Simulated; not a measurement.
A series in volume per atom on SnO2

Results calculated with a development build, not measured. Equation of state of a cubic crystal from periodic Kohn-Sham density functional theory without spin; pressure corrected for the finite basis.

Cell of the first row (space group Fm-3m, No. 225):
```
SnO2
1.0
      0.0000     2.5189     2.5189
      2.5189     0.0000     2.5189
      2.5189     2.5189     0.0000
Sn O
1 2
Direct
  0.00000 0.00000 0.00000
  0.25000 0.25000 0.25000
  0.75000 0.75000 0.75000
```

Settings of every row: formula SnO2; structure type fluorite; functional PBE; spin treatment none; k mesh 13x13x13; occupation method fermi-dirac; occupation width 0.061225619 eV; wave cutoff 700 eV; datasets hard PAW; density cutoff ratio 4.

Limits: a cubic model structure, not a phase known at ambient conditions; modest k-mesh, values are not fully converged in k; the SCF threshold is loose for a stress in some rows.

```csv
row,volume per atom (Å³),pressure (GPa),energy above lowest point (meV/atom)
1,10.655,13.376,26.64
2,10.882,8.373,11.32
3,11.109,3.921,2.68
4,11.335,-0.05,0
5,11.562,?,?
6,11.789,-6.681,9.92
7,12.016,-9.41,21.34
```

Question: what pressure and energy above lowest point should row 5 give?

Worked fit of pressure. Take u = (V_r/V)^(2/3) − 1 with V_r = 11.222 Å³ an atom, which is twice the finite (Eulerian) strain; such expansions in the strain, on which the Birch-Murnaghan equation of state is built, carry the rest volume and the bulk modulus. The shown rows have u = 0.03517, 0.02072, 0.00677, -0.00666, -0.03233, -0.04455. Least squares give pressure = 1.8764 + 294.513 × u + 923.45 × u² GPa; a straight line predicts inner rows, each left out in turn, worse (root mean square 0.57 against 0.0086 GPa). The rows lie off it by -0.001, -0.002, 0.008, -0.006, -0.001, 0.001 (root mean square 0.0042 GPa). The pressure vanishes at u = -0.0065, or V = 11.33 Å³ an atom, and there the bulk modulus at fixed shape and fractions is B = −V dP/dV = (2/3)(1 + u) dP/du = 187 GPa. The withheld row has u = -0.0197, so the fit gives 1.8764 + 294.513 × (-0.0197) + 923.45 × (-0.0197)² = -3.567 GPa.

The calculation gave -3.572 GPa. The fit lies 0.005 GPa (0.022 % of the column's range) above it; its largest miss of a shown row is 0.008 GPa.

Worked fit of energy above lowest point. Take u = (V_r/V)^(2/3) − 1 with V_r = 11.222 Å³ an atom, which is twice the finite (Eulerian) strain; such expansions in the strain, on which the Birch-Murnaghan equation of state is built, carry the rest volume and the bulk modulus. The shown rows have u = 0.03517, 0.02072, 0.00677, -0.00666, -0.03233, -0.04455. Least squares give energy above lowest point = 0.655 + 196.58 × u + 15165.8 × u² + 7334 × u³ meV/atom; a parabola predicts inner rows, each left out in turn, worse (root mean square 0.14 against 0.034 meV/atom). The rows lie off it by -0.01, 0.02, 0.00, -0.02, 0.02, -0.01. Its lowest point lies at u = -0.0065, or V = 11.33 Å³ an atom, and the curvature there gives the bulk modulus at fixed shape and fractions, B = (4/9)(1 + u)² E″(u)/V = 186 GPa. The withheld row has u = -0.0197, so the fit gives 0.655 + 196.58 × (-0.0197) + 15165.8 × (-0.0197)² + 7334 × (-0.0197)³ = 2.61 meV/atom.

The calculation gave 2.61 meV/atom. The fit meets it to the printed digit.
